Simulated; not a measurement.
# How much does Pb in Co(0001), 2x2 scatter?, part 2 of 3

How strong a scatterer is Pb in Co(0001), 2x2, and does relaxation matter?

unnamed code; plane-wave DFT, PBE, PAW files, collinear spin; ballistic transport by layer matching (Landauer), zero bias; PAW set soft_1 (the session's first sound run).

So far: Set-up; Transmission at ideal sites.

## 2. Transmission at ideal sites (continued)

ELF in the ca plane at fractional y = 0.333, with atoms of Co and Pb within 0.2 Å of it. It is the smooth field of the valence electrons, not physical close to the nuclei.

Ten even steps from '0' (0.01) to '9' (0.74), each cell a mean:
```
33333322322333333223223444432233233333322332
33222322322332223223223322233232233222332232
22442232223323432322233234323322332343233223
24784244344237852343443368523433433686334334
24884244444247852344442379523444433696334444
23443232223324432332233244323322332343233223
32222322222322223222223322233222233222332222
33333322322333333223323433332233233333322332
32222332222322223322223444443222232222232222
23563233333235642333334421244333332464233333
24895244444248952344444300144444423796334444
23664243334236642333344410244433433575234334
32332332222323322322223444443222232232232222
```
Columns run along c (16.0 Å, from fractional 0.26 to 0.74 of the cell), rows up along a (5.0 Å). Atoms in or near the plane, at fractional coordinates: Co at (0.28, 0.17), Co at (0.28, 0.67), Co at (0.41, 0.17), Co at (0.41, 0.67), Pb at (0.53, 0.17), Co at (0.53, 0.67), Co at (0.66, 0.17), Co at (0.66, 0.67).

Valence density in the ca plane at fractional y = 0.333, with atoms of Co and Pb within 0.2 Å of it. It is the smooth field of the valence electrons, not physical close to the nuclei.

Ten steps, logarithmic in the rise over the least value, from '0' (0 e/Å³) to '9' (41 e/Å³), each cell a mean:
```
00000001320000000013210011000122100000001221
00000001220000000012200001000122100000001221
02442000100014420001000145310011001353100110
15885100000048962000000379620000003797200000
15995100000048962000000489720000003797200000
02553000000025530000000245310000001454100000
00110001210001100012100011000122000010000221
00000002320000000013210001000132100000001231
01221001210002210012100123210121000121000110
03674100000036741000001355420000002575100000
15996100000149962000001456531000003897300000
04774100000037751000001355420000002686200000
01231000110012310001100133210011000232000110
```
Columns run along c (16.0 Å, from fractional 0.26 to 0.74 of the cell), rows up along a (5.0 Å). Atoms in or near the plane, at fractional coordinates: Co at (0.28, 0.17), Co at (0.28, 0.67), Co at (0.41, 0.17), Co at (0.41, 0.67), Pb at (0.53, 0.17), Co at (0.53, 0.67), Co at (0.66, 0.17), Co at (0.66, 0.67).

Nearest the Fermi level spin up passes 1.89 of 2.33 channels of the lower lead and spin down 2.44 of 5.01.

## 3. Resistance at ideal sites

This step: plane-wave DFT, PBE, PAW files, collinear spin; ballistic transport by layer matching (Landauer), zero bias; area resistance of the defect plane and resistivity an atomic per cent; PAW set soft_1.

This step gave:

```
area resistance                                                                                 : 0.3567 fΩ m²
T over the leads' mean channel count                                                            : 0.6023
spin asymmetry γ                                                                                : 0.3367 (R down - R up) / (R down + R up)
resistivity per at.% scaled from this dense plane, with the factor 3/4 for isotropic scattering : 5.234 µΩ cm
```

Averaged over the energies near the Fermi level, 60.2 % of the channels pass, which makes 0.357 fΩ m².

By hand, with means over the energies near the Fermi level: RA per spin = A (h/e²)(1/T − ½[1/N₁ + 1/N₂]); spin up: 21.74×10⁻²⁰ m² × 25 813 Ω × (1/1.900 − ½[1/2.319 + 1/2.319]) = 0.534 fΩ m²; spin down: 21.74×10⁻²⁰ m² × 25 813 Ω × (1/2.587 − ½[1/5.132 + 1/5.132]) = 1.08 fΩ m². The spins conduct in parallel, so 1/RA = 1/0.534 + 1/1.08 and RA = 0.357 fΩ m²; γ = (1.08 − 0.534)/(1.08 + 0.534) = 0.34.

## 4. Relaxing the neighbours

The neighbours of the defect are let go while the lead's layers stay on their sites, since a lead must repeat to 0.01 Å.

This step: plane-wave DFT, PBE, PAW files, collinear spin; relaxation with the lead's layers held; PAW set soft_1.

input.yaml

```yaml
crystal:
  lattice:
    - [5.0108, 0.0, 0.0]
    - [-2.5054, 4.3394800933, 0.0]
    - [0.0, 0.0, 32.7144]
  atoms:
    - { symbol: Co, position: [0.1666666667, 0.3333333333, 0.03125], spin: 2.0 }
    - { symbol: Co, position: [0.1666666667, 0.8333333333, 0.03125], spin: 2.0 }
    - { symbol: Co, position: [0.6666666667, 0.3333333333, 0.03125], spin: 2.0 }
    - { symbol: Co, position: [0.6666666667, 0.8333333333, 0.03125], spin: 2.0 }
    - { symbol: Co, position: [0.3333333333, 0.1666666667, 0.09375], spin: 2.0 }
    - { symbol: Co, position: [0.3333333333, 0.6666666667, 0.09375], spin: 2.0 }
    - { symbol: Co, position: [0.8333333333, 0.1666666667, 0.09375], spin: 2.0 }
    - { symbol: Co, position: [0.8333333333, 0.6666666667, 0.09375], spin: 2.0 }
    - { symbol: Co, position: [0.1666666667, 0.3333333333, 0.15625], spin: 2.0 }
    - { symbol: Co, position: [0.1666666667, 0.8333333333, 0.15625], spin: 2.0 }
    - { symbol: Co, position: [0.6666666667, 0.3333333333, 0.15625], spin: 2.0 }
    - { symbol: Co, position: [0.6666666667, 0.8333333333, 0.15625], spin: 2.0 }
    - { symbol: Co, position: [0.3333333333, 0.1666666667, 0.21875], spin: 2.0 }
    - { symbol: Co, position: [0.3333333333, 0.6666666667, 0.21875], spin: 2.0 }
    - { symbol: Co, position: [0.8333333333, 0.1666666667, 0.21875], spin: 2.0 }
    - { symbol: Co, position: [0.8333333333, 0.6666666667, 0.21875], spin: 2.0 }
    - { symbol: Co, position: [0.1666666667, 0.3333333333, 0.28125], spin: 2.0 }
    - { symbol: Co, position: [0.1666666667, 0.8333333333, 0.28125], spin: 2.0 }
    - { symbol: Co, position: [0.6666666667, 0.3333333333, 0.28125], spin: 2.0 }
    - { symbol: Co, position: [0.6666666667, 0.8333333333, 0.28125], spin: 2.0 }
    - { symbol: Co, position: [0.3333333333, 0.1666666667, 0.34375], spin: 2.0 }
    - { symbol: Co, position: [0.3333333333, 0.6666666667, 0.34375], spin: 2.0 }
    - { symbol: Co, position: [0.8333333333, 0.1666666667, 0.34375], spin: 2.0 }
    - { symbol: Co, position: [0.8333333333, 0.6666666667, 0.34375], spin: 2.0 }
    - { symbol: Co, position: [0.1666666667, 0.3333333333, 0.40625], spin: 2.0 }
    - { symbol: Co, position: [0.1666666667, 0.8333333333, 0.40625], spin: 2.0 }
    - { symbol: Co, position: [0.6666666667, 0.3333333333, 0.40625], spin: 2.0 }
    - { symbol: Co, position: [0.6666666667, 0.8333333333, 0.40625], spin: 2.0 }
    - { symbol: Co, position: [0.3333333333, 0.1666666667, 0.46875], spin: 2.0 }
    - { symbol: Co, position: [0.3333333333, 0.6666666667, 0.46875], spin: 2.0 }
    - { symbol: Co, position: [0.8333333333, 0.1666666667, 0.46875], spin: 2.0 }
    - { symbol: Co, position: [0.8333333333, 0.6666666667, 0.46875], spin: 2.0 }
    - { symbol: Pb, position: [0.1666666667, 0.3333333333, 0.53125] }
    - { symbol: Co, position: [0.1666666667, 0.8333333333, 0.53125], spin: 2.0 }
    - { symbol: Co, position: [0.6666666667, 0.3333333333, 0.53125], spin: 2.0 }
    - { symbol: Co, position: [0.6666666667, 0.8333333333, 0.53125], spin: 2.0 }
    - { symbol: Co, position: [0.3333333333, 0.1666666667, 0.59375], spin: 2.0 }
    - { symbol: Co, position: [0.3333333333, 0.6666666667, 0.59375], spin: 2.0 }
    - { symbol: Co, position: [0.8333333333, 0.1666666667, 0.59375], spin: 2.0 }
    - { symbol: Co, position: [0.8333333333, 0.6666666667, 0.59375], spin: 2.0 }
    - { symbol: Co, position: [0.1666666667, 0.3333333333, 0.65625], spin: 2.0 }
    - { symbol: Co, position: [0.1666666667, 0.8333333333, 0.65625], spin: 2.0 }
    - { symbol: Co, position: [0.6666666667, 0.3333333333, 0.65625], spin: 2.0 }
    - { symbol: Co, position: [0.6666666667, 0.8333333333, 0.65625], spin: 2.0 }
    - { symbol: Co, position: [0.3333333333, 0.1666666667, 0.71875], spin: 2.0 }
    - { symbol: Co, position: [0.3333333333, 0.6666666667, 0.71875], spin: 2.0 }
    - { symbol: Co, position: [0.8333333333, 0.1666666667, 0.71875], spin: 2.0 }
    - { symbol: Co, position: [0.8333333333, 0.6666666667, 0.71875], spin: 2.0 }
    - { symbol: Co, position: [0.1666666667, 0.3333333333, 0.78125], spin: 2.0 }
    - { symbol: Co, position: [0.1666666667, 0.8333333333, 0.78125], spin: 2.0 }
    - { symbol: Co, position: [0.6666666667, 0.3333333333, 0.78125], spin: 2.0 }
    - { symbol: Co, position: [0.6666666667, 0.8333333333, 0.78125], spin: 2.0 }
    - { symbol: Co, position: [0.3333333333, 0.1666666667, 0.84375], spin: 2.0 }
    - { symbol: Co, position: [0.3333333333, 0.6666666667, 0.84375], spin: 2.0 }
    - { symbol: Co, position: [0.8333333333, 0.1666666667, 0.84375], spin: 2.0 }
    - { symbol: Co, position: [0.8333333333, 0.6666666667, 0.84375], spin: 2.0 }
    - { symbol: Co, position: [0.1666666667, 0.3333333333, 0.90625], spin: 2.0 }
    - { symbol: Co, position: [0.1666666667, 0.8333333333, 0.90625], spin: 2.0 }
    - { symbol: Co, position: [0.6666666667, 0.3333333333, 0.90625], spin: 2.0 }
    - { symbol: Co, position: [0.6666666667, 0.8333333333, 0.90625], spin: 2.0 }
    - { symbol: Co, position: [0.3333333333, 0.1666666667, 0.96875], spin: 2.0 }
    - { symbol: Co, position: [0.3333333333, 0.6666666667, 0.96875], spin: 2.0 }
    - { symbol: Co, position: [0.8333333333, 0.1666666667, 0.96875], spin: 2.0 }
    - { symbol: Co, position: [0.8333333333, 0.6666666667, 0.96875], spin: 2.0 }
magnetization:
  spin_polarized: true
kpoints:
  mp_grid: { grid: [5, 5, 1] }
hamiltonian:
  xc: pbe
  pseudopotentials: { kind: paw, paw: { folder: soft_1 } }
scf:
  occupations: { method: fermi_dirac, width: 0.1 }
relax:
  f_tol: 0.03
  max_steps: 40
  constraints:
    - { sites: [0, 1, 2, 3, 4, 5, 6, 7, 8, 9, 10, 11, 12, 13, 14, 15, 16, 17, 18, 19, 44, 45, 46, 47, 48, 49, 50, 51, 52, 53, 54, 55, 56, 57, 58, 59, 60, 61, 62, 63] }
```

Command:

```console
$ dft run input.yaml --threads 4 --pin off --max-ram 15360MiB --backend cpu --events-out ev --progress --plain --runs-dir out
```

Numbers of over 12 decimals in the logs are rounded to 6 here.

The program printed:

```text
Warning: crystal.symmetry: narrowed to the stabiliser of the relax constraints — unitary ops 12 → 6; lowered at sites 20, 21, 22, 23, 44, 45, 46, 47 (the operations that carried what is held of a site onto what its image site leaves free; the constrained walk keeps no symmetry that its constraints do not admit)
[...]
Crystal: 64 atoms, lattice volume = 711.351 Å³
Basis set: ecut = 420 eV, 14011 PW (Γ), exchange–correlation on 72×72×450 points (8 copies of the dense FFT grid, shifted against one another)
Bands: 727, of which v1, the nominal top of the filled ones, is band 543 counted from 1 (542 counted from 0)
Symmetry: 6 space group operations
k-points: 5 of 25 (time reversal used)
[...]
Starting moments: Σ|m| = 126 μB on 63 of 64 sites
[...]
SCF iter   1: F=—  HF=-334829.951563 eV  |F-HF|=—  |Δ(HF+E_count)|=         —  Δρ=6.47e-2 (↑3.01e-2 ↓6.47e-2)  dr2=6.02e1  dr2_m=2.82e0  M=113.036 μB ∫|m|=118.267 μB  β_m=0.30  ethr=3.10e-3  ⟨swp⟩=6.0  Hψ=27558  notcnv=0  defer=6
[...]
SCF iter  18: F=-334854.225569 eV  HF=-334854.225576 eV  |F-HF|=7.33e-6  |Δ(HF+E_count)|=   2.03e-7  Δρ=1.27e-5 (↑4.75e-6 ↓1.27e-5)  dr2=7.55e-6  dr2_m=1.48e-7  M=102.626 μB ∫|m|=112.897 μB  ethr=1.14e-10  ⟨swp⟩=1.4  Hψ=17688  notcnv=0
SCF 1 converged in 18 iterations: F = -334854.225569 eV  dr2 = 7.55e-6
[...]
relax step   1: F+E_penalty+E_count = -334854.22556883 eV  Δ(F+E_penalty+E_count) = +0.000e0 eV  max|allowed force component| = 1.469e0 eV/Å  Δτ_max = 0.0000 Å  (18 SCF iters, dr2 threshold 2.25e-5 eV, accepted)
[...]
Starting moments: Σ|m| = 126 μB on 63 of 64 sites; this step starts from the density that it was given
[...]
iter 1 solved again at ethr=7.19e-5 eV; its pass at ethr=3.10e-3 eV (dr2=7.80e-1 eV) is discarded
[...]
SCF iter  11: F=-334854.772459 eV  HF=-334854.772552 eV  |F-HF|=9.36e-5  |Δ(HF+E_count)|=   1.16e-6  Δρ=6.03e-5 (↑1.68e-5 ↓6.03e-5)  dr2=9.78e-5  dr2_m=3.38e-6  M=102.642 μB ∫|m|=112.903 μB  ethr=3.45e-9  ⟨swp⟩=2.4  Hψ=21921  notcnv=0
SCF 2 converged in 11 iterations: F = -334854.772459 eV  dr2 = 9.78e-5
[...]
relax step   2: F+E_penalty+E_count = -334854.77245886 eV  Δ(F+E_penalty+E_count) = -5.469e-1 eV  max|allowed force component| = 7.269e-1 eV/Å  Δτ_max = 0.0887 Å  (11 SCF iters, dr2 threshold 1.00e-4 eV, accepted)
SCF iter   1: F=—  HF=-334854.990318 eV  |F-HF|=—  |Δ(HF+E_count)|=         —  Δρ=3.34e-3 (↑2.97e-3 ↓3.34e-3)  dr2=7.27e-1  dr2_m=3.96e-2  M=102.643 μB ∫|m|=112.912 μB  β_m=0.30  ethr=5.05e-4  ⟨swp⟩=5.9  Hψ=17895  notcnv=0  defer=982
[...]
SCF iter  15: F=-334854.956438 eV  HF=-334854.956439 eV  |F-HF|=1.05e-6  |Δ(HF+E_count)|=   4.50e-7  Δρ=5.40e-6 (↑2.00e-6 ↓5.40e-6)  dr2=1.10e-6  dr2_m=3.69e-8  M=102.639 μB ∫|m|=112.879 μB  ethr=1.95e-9  ⟨swp⟩=1.4  Hψ=15382  notcnv=0
SCF 3 converged in 15 iterations: F = -334854.956438 eV  dr2 = 1.10e-6
relax step   3: F+E_penalty+E_count = -334854.95643800 eV  Δ(F+E_penalty+E_count) = -1.840e-1 eV  max|allowed force component| = 8.942e-2 eV/Å  Δτ_max = 0.0850 Å  (15 SCF iters, dr2 threshold 3.30e-5 eV, accepted)
[...]
relax step   4: F+E_penalty+E_count = -334854.95932963 eV  Δ(F+E_penalty+E_count) = -2.892e-3 eV  max|allowed force component| = 4.321e-2 eV/Å  Δτ_max = 0.0098 Å  (13 SCF iters, accepted)
SCF iter   1: F=—  HF=-334854.960135 eV  |F-HF|=—  |Δ(HF+E_count)|=         —  Δρ=1.57e-4 (↑1.57e-4 ↓1.42e-4)  dr2=4.24e-4  dr2_m=6.93e-5  M=102.638 μB ∫|m|=112.876 μB  β_m=0.65  ethr=7.88e-7  ⟨swp⟩=4.8  Hψ=13133  notcnv=0  defer=1059
[...]
SCF iter  11: F=-334854.959738 eV  HF=-334854.959738 eV  |F-HF|=6.11e-8  |Δ(HF+E_count)|=   2.27e-9  Δρ=2.12e-6 (↑3.90e-7 ↓2.12e-6)  dr2=6.51e-8  dr2_m=4.93e-9  M=102.637 μB ∫|m|=112.876 μB  ethr=1.00e-12  ⟨swp⟩=1.5  Hψ=15247  notcnv=0
SCF 5 converged in 11 iterations: F = -334854.959738 eV  dr2 = 6.51e-8
relax step   5: F+E_penalty+E_count = -334854.95973821 eV  Δ(F+E_penalty+E_count) = -4.086e-4 eV  max|allowed force component| = 1.617e-3 eV/Å  Δτ_max = 0.0071 Å  (11 SCF iters, accepted)
SCF converged after 11 iterations
Magnetization: 102.6374 μB (593.8187 up, 491.1813 down)
Absolute magnetization: 112.9907 μB (∫|ρ↑−ρ↓|, with the PAW one-centre terms)
[...]
Per-site moments (μB) at R_I (Å): [(1.739226, 1.033141), (1.739369, 1.033141), (1.739369, 1.033141), (1.739369, 1.033141), (1.739393, 1.033141), (1.739393, 1.033141), (1.739393, 1.033141), (1.739411, 1.033141), (1.741239, 1.033141), (1.740959, 1.033141), (1.740959, 1.033141), (1.740959, 1.033141), (1.739523, 1.033141), (1.739523, 1.033141), (1.739523, 1.033141), (1.741153, 1.033141), (1.727566, 1.017708), (1.728166,  [...]
Free energy (F): -334854.959738 eV
[...]
Internal energy: -334853.025340 eV  (E = F + TS)
E sigma→0 (E₀):  -334853.992539 eV
Entropy (-TS):   -1.934398 eV (-30.225 meV/atom)
Fermi energy:    18.437814 eV
[...]
--- Forces (eV/Å), atoms counted from 1 ---
  atom   1  Co    -0.00000000     0.00000000     0.00156575
  atom   2  Co     0.00101952     0.00058862     0.00147107
  atom   3  Co    -0.00000000    -0.00117724     0.00147107
  atom   4  Co    -0.00101952     0.00058862     0.00147107
  atom   5  Co     0.00017854    -0.00010308    -0.00688122
  atom   6  Co     0.00000000     0.00020616    -0.00688122
  atom   7  Co    -0.00017854    -0.00010308    -0.00688122
  atom   8  Co     0.00000000    -0.00000000    -0.00514995
  atom   9  Co     0.00000000     0.00000000     0.01378104
  atom  10  Co    -0.00049258    -0.00028439     0.00858210
  atom  11  Co     0.00000000     0.00056878     0.00858210
  atom  12  Co     0.00049258    -0.00028439     0.00858210
  atom  13  Co    -0.00407349     0.00235183    -0.04226582
  atom  14  Co     0.00000000    -0.00470366    -0.04226582
  atom  15  Co     0.00407349     0.00235183    -0.04226582
  atom  16  Co    -0.00000000    -0.00000000    -0.04580213
  atom  17  Co    -0.00000000     0.00000000    -0.23946791
  atom  18  Co     0.00180855     0.00104416    -0.22172192
  atom  19  Co    -0.00000000    -0.00208833    -0.22172192
  atom  20  Co    -0.00180855     0.00104416    -0.22172192
  atom  21  Co    -0.00014659     0.00008463     0.00015610
  atom  22  Co     0.00000000    -0.00016927     0.00015610
  atom  23  Co     0.00014659     0.00008463     0.00015610
  atom  24  Co     0.00000000    -0.00000000     0.00034399
  atom  25  Co    -0.00000000     0.00000000     0.00012473
  atom  26  Co     0.00002797     0.00001615    -0.00129793
  atom  27  Co    -0.00000000    -0.00003229    -0.00129793
  atom  28  Co    -0.00002797     0.00001615    -0.00129793
  atom  29  Co     0.00083265    -0.00048073    -0.00058588
  atom  30  Co     0.00000000     0.00096146    -0.00058588
  atom  31  Co    -0.00083265    -0.00048073    -0.00058588
  atom  32  Co     0.00000000    -0.00000000     0.00161660
  atom  33  Pb    -0.00000000     0.00000000     0.00060066
  atom  34  Co    -0.00092018    -0.00053126     0.00072531
  atom  35  Co     0.00000000     0.00106253     0.00072531
  atom  36  Co     0.00092018    -0.00053126     0.00072531
  atom  37  Co    -0.00007319     0.00004226    -0.00037407
  atom  38  Co    -0.00000000    -0.00008451    -0.00037407
  atom  39  Co     0.00007319     0.00004226    -0.00037407
  atom  40  Co     0.00000000    -0.00000000     0.00083418
[...]
atom  53  Co    -0.00275669     0.00159158    -0.00746268
  atom  54  Co     0.00000000    -0.00318316    -0.00746268
  atom  55  Co     0.00275669     0.00159158    -0.00746268
  atom  56  Co     0.00000000    -0.00000000    -0.00321245
  atom  57  Co     0.00000000     0.00000000     0.00320417
  atom  58  Co    -0.00047654    -0.00027513     0.00593929
  atom  59  Co     0.00000000     0.00055026     0.00593929
  atom  60  Co     0.00047654    -0.00027513     0.00593929
  atom  61  Co    -0.00005978     0.00003451     0.00013011
  atom  62  Co     0.00000000    -0.00006903     0.00013011
  atom  63  Co     0.00005978     0.00003451     0.00013011
  atom  64  Co     0.00000000    -0.00000000    -0.00118292
  max |Σ_I F_I| component: 1.35e-5 eV/Å
--- Relaxed structure (5 steps of the walk, 5 accepted, 0 SCFs on fresh bases) ---
  F+E_penalty+E_count = -334854.95973821 eV   max|allowed force component| = 1.617e-3 eV/Å
  atoms:
    - { symbol: Co, position: [0.166667, 0.333333, 0.03125] }
    - { symbol: Co, position: [0.166667, 0.833333, 0.03125] }
    - { symbol: Co, position: [0.666667, 0.333333, 0.03125] }
    - { symbol: Co, position: [0.666667, 0.833333, 0.03125] }
    - { symbol: Co, position: [0.333333, 0.166667, 0.093750] }
    - { symbol: Co, position: [0.333333, 0.666667, 0.093750] }
    - { symbol: Co, position: [0.833333, 0.166667, 0.093750] }
    - { symbol: Co, position: [0.833333, 0.666667, 0.093750] }
    - { symbol: Co, position: [0.166667, 0.333333, 0.156250] }
    - { symbol: Co, position: [0.166667, 0.833333, 0.156250] }
    - { symbol: Co, position: [0.666667, 0.333333, 0.156250] }
    - { symbol: Co, position: [0.666667, 0.833333, 0.156250] }
    - { symbol: Co, position: [0.333333, 0.166667, 0.21875] }
    - { symbol: Co, position: [0.333333, 0.666667, 0.21875] }
    - { symbol: Co, position: [0.833333, 0.166667, 0.21875] }
    - { symbol: Co, position: [0.833333, 0.666667, 0.21875] }
    - { symbol: Co, position: [0.166667, 0.333333, 0.281250] }
    - { symbol: Co, position: [0.166667, 0.833333, 0.281250] }
    - { symbol: Co, position: [0.666667, 0.333333, 0.281250] }
    - { symbol: Co, position: [0.666667, 0.833333, 0.281250] }
    - { symbol: Co, position: [0.333570, 0.166430, 0.342298] }
    - { symbol: Co, position: [0.333570, 0.667141, 0.342298] }
    - { symbol: Co, position: [0.832859, 0.166430, 0.342298] }
    - { symbol: Co, position: [0.833333, 0.666667, 0.341971] }
    - { symbol: Co, position: [0.166667, 0.333333, 0.403536] }
    - { symbol: Co, position: [0.164790, 0.832395, 0.403769] }
    - { symbol: Co, position: [0.667605, 0.335210, 0.403769] }
    - { symbol: Co, position: [0.667605, 0.832395, 0.403769] }
    - { symbol: Co, position: [0.337503, 0.162497, 0.463232] }
    - { symbol: Co, position: [0.337503, 0.675006, 0.463232] }
    - { symbol: Co, position: [0.824994, 0.162497, 0.463232] }
    - { symbol: Co, position: [0.833333, 0.666667, 0.467408] }
    - { symbol: Pb, position: [0.166667, 0.333333, 0.530564] }
    - { symbol: Co, position: [0.168969, 0.834484, 0.530598] }
    - { symbol: Co, position: [0.665516, 0.331031, 0.530598] }
    - { symbol: Co, position: [0.665516, 0.834484, 0.530598] }
    - { symbol: Co, position: [0.337502, 0.162498, 0.597891] }
    - { symbol: Co, position: [0.337502, 0.675004, 0.597891] }
    - { symbol: Co, position: [0.824996, 0.162498, 0.597891] }
    - { symbol: Co, position: [0.833333, 0.666667, 0.593715] }
    - { symbol: Co, position: [0.166667, 0.333333, 0.657660] }
[...]
- { symbol: Co, position: [0.333333, 0.166667, 0.843750] }
    - { symbol: Co, position: [0.333333, 0.666667, 0.843750] }
    - { symbol: Co, position: [0.833333, 0.166667, 0.843750] }
    - { symbol: Co, position: [0.833333, 0.666667, 0.843750] }
    - { symbol: Co, position: [0.166667, 0.333333, 0.906250] }
    - { symbol: Co, position: [0.166667, 0.833333, 0.906250] }
    - { symbol: Co, position: [0.666667, 0.333333, 0.906250] }
    - { symbol: Co, position: [0.666667, 0.833333, 0.906250] }
    - { symbol: Co, position: [0.333333, 0.166667, 0.968750] }
    - { symbol: Co, position: [0.333333, 0.666667, 0.968750] }
    - { symbol: Co, position: [0.833333, 0.166667, 0.968750] }
    - { symbol: Co, position: [0.833333, 0.666667, 0.968750] }
```

Run time: 60 min. Hardware: 4 threads of Arm Neoverse V1, shared host; peak memory 6.7 GiB; 3.9 h of CPU time.

The steps of the relaxation:

```tsv
step	energy less that of the first step (eV)	largest force component (eV/Å)
1	0.0000	1.4686
2	-0.5469	0.7269
3	-0.7309	0.0894
4	-0.7338	0.0432
5	-0.7342	0.0016
```

The atoms that moved most (Å):

```tsv
atom	dx	dy	dz	length
Co29	0.031	-0.018	-0.181	0.184
Co30	0.000	0.036	-0.181	0.184
Co31	-0.031	-0.018	-0.181	0.184
Co38	0.000	0.036	0.135	0.140
Co37	0.031	-0.018	0.135	0.140
Co39	-0.031	-0.018	0.135	0.140
Co25	0.000	0.000	-0.089	0.089
Co26	-0.007	-0.004	-0.081	0.082
```

Numbers from this step:

* free energy: -334854.9597 eV
* energy at zero smearing: -334853.9925 eV

The largest force component on a free atom ends at 0.0016 eV/Å, under the tolerance of 0.03, after 5 steps.

(Part 2 of 3 ends here.)

[Logs are printed without paths, hosts, clocks, repeated set-up lines and the standing remarks that a program may print on its own settings, such as how far it seeks lower states.]

[Hosts, paths, dates, database ids (printed as entryN), source tags and the programs' standing remarks are cut or masked in the printed files.]
